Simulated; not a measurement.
Theory: DFT PBE, scalar-relativistic, plane waves, PAW. Settings: cutoff 420 eV, Γ-centred meshes spaced at most about 0.3 Å⁻¹, and about 0.25 Å⁻¹ or finer for metals (2π included), Gaussian smearing. Spin is collinear in cells that carry moments; the others ran without spin or lost their moments.

All energies are static (0 K, no zero-point motion).

Question: Which of these relaxed structures of AlV3N4 is the lowest in energy?
A.
(opposed, unequal moments (V +0.6, V -0.5 μB))
```cif
data_structure
_symmetry_space_group_name_H-M 'Pmm2'
_symmetry_Int_Tables_number 25
_cell_length_a 3.1245
_cell_length_b 3.1334
_cell_length_c 8.9477
_cell_angle_alpha 90.000
_cell_angle_beta 90.000
_cell_angle_gamma 90.000
_cell_volume 87.60
loop_
_atom_site_label
_atom_site_type_symbol
_atom_site_symmetry_multiplicity
_atom_site_Wyckoff_symbol
_atom_site_fract_x
_atom_site_fract_y
_atom_site_fract_z
_atom_site_occupancy
Al1 Al 1 d 0.50000 0.50000 0.50030 1
V1 V 1 a 0.00000 0.00000 0.24608 1
V2 V 1 d 0.50000 0.50000 0.99952 1
V3 V 1 a 0.00000 0.00000 0.75318 1
N1 N 1 b 0.00000 0.50000 0.12856 1
N2 N 1 c 0.50000 0.00000 0.87131 1
N3 N 1 b 0.00000 0.50000 0.62205 1
N4 N 1 c 0.50000 0.00000 0.37900 1
```

B.
(no moments)
```cif
data_structure
_symmetry_space_group_name_H-M 'P-43m'
_symmetry_Int_Tables_number 215
_cell_length_a 4.4270
_cell_length_b 4.4270
_cell_length_c 4.4270
_cell_angle_alpha 90.000
_cell_angle_beta 90.000
_cell_angle_gamma 90.000
_cell_volume 86.76
loop_
_atom_site_label
_atom_site_type_symbol
_atom_site_symmetry_multiplicity
_atom_site_Wyckoff_symbol
_atom_site_fract_x
_atom_site_fract_y
_atom_site_fract_z
_atom_site_occupancy
Al1 Al 1 b 0.50000 0.50000 0.50000 1
V1 V 3 d 0.50000 0.00000 0.00000 1
N1 N 4 e 0.74714 0.25286 0.74714 1
```

Answer: A. The other, B, lies 39 meV/atom higher. Forms: A Pmm2; B P-43m. Counting N atoms around Al and V (those within 1.25 times the shortest such distance or 1.15 times the sum of covalent radii, 1.27 where that leaves under three): A has Al 4, V 4; B has Al 4, V 4. Both come from invented guesses. The lowest form computed isn't among them: it has Al and V ordered on rock salt sites, space group P4/mmm (No. 123), 8.7 Å³/atom and lies 126 meV/atom below the best shown.

Another magnetic order may lie lower. Cells relaxed within their symmetry can be saddle points. Some candidate types were left out of the draw beforehand, so a known form may be missing.
